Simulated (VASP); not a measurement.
Wanted: the native input for a VASP 6.6.1 run.

| Quantity | Value |
| --- | --- |
| Task | relaxation of cell and atoms |
| Functional | PBE |
| Potentials or basis | VASP PAW PBE potentials, release 64 (Ge_d, Sb, Te) |
| Cutoff | 520 eV |
| k mesh | 4 × 4 × 4 |
| Occupations | gaussian, width 0.15 eV |
| Spin | no spin polarisation |
| Further INCAR settings | PREC = Normal; ALGO = Fast; EDIFF = 0.0001; IBRION = 2; EDIFFG = -0.08; NSW = 24; ISIF = 3 |

The structure of GeSb2Te4 lies in POSCAR:

```
GeSb2Te4
1.0
    2.1891032300      1.2638793400     14.2767469800
   -2.1891032300      1.2638793400     14.2767469800
    0.0000000000     -2.5277586800     14.2767469800
Ge Sb Te
1 2 4
Direct
    0.0000000000      0.0000000000      0.0000000000
    0.4246486400      0.4246486400      0.4246486400
    0.5753513600      0.5753513600      0.5753513600
    0.1295433200      0.1295433200      0.1295433200
    0.2885387200      0.2885387200      0.2885387200
    0.7114612800      0.7114612800      0.7114612800
    0.8704566800      0.8704566800      0.8704566800
```

The cell was built by a generator and needn't be a form met in nature.

These files were run (other wordings do the same):

INCAR

```
ALGO = Fast
EDIFF = 1E-4
EDIFFG = -0.08
ENCUT = 520
GGA = PE
IBRION = 2
ISIF = 3
ISMEAR = 0
KPAR = 4
LASPH = True
LCHARG = False
LREAL = False
LWAVE = False
NELM = 60
NSW = 24
PREC = Normal
SIGMA = 0.15
```

KPOINTS

```
k-points
0
Gamma
  4 4 4
```

Potentials or basis: VASP PAW PBE potentials, release 64 (Ge_d, Sb, Te).

Run with:

```console
$ cat potpaw_PBE.64/Ge_d/POTCAR potpaw_PBE.64/Sb/POTCAR potpaw_PBE.64/Te/POTCAR > POTCAR
$ mpirun -np 4 vasp_std > vasp.out
```

It gave:

```yaml
Relaxed_volume: 32.03 Å³/atom
Relaxed_cell: a = 14.084 Å, b = 14.084 Å, c = 14.084 Å, α = 17.65°, β = 17.65°, γ = 17.65°
Space_group_after_relaxing_to_0.05_Å: R-3m (No. 166)
Energy_gained_by_relaxing: 30.1 meV/atom
Ionic_steps: 14
Pressure_after_relaxing: -0.2 GPa
Largest_force_after_relaxing: 0.080 eV/Å
Band_gap_on_the_k_mesh: 0.36 eV, direct
```

Caveat: spin-orbit coupling is left out, which moves the levels of the heavy elements; the relaxation stopped at a loose force limit of 0.08 eV/Å, so its end isn't a converged minimum.

It took 21 min on 4 MPI ranks on Intel(R) Xeon(R) 6975P-C (Granite Rapids), with other jobs on the host, peak memory 1.3 GiB a rank.
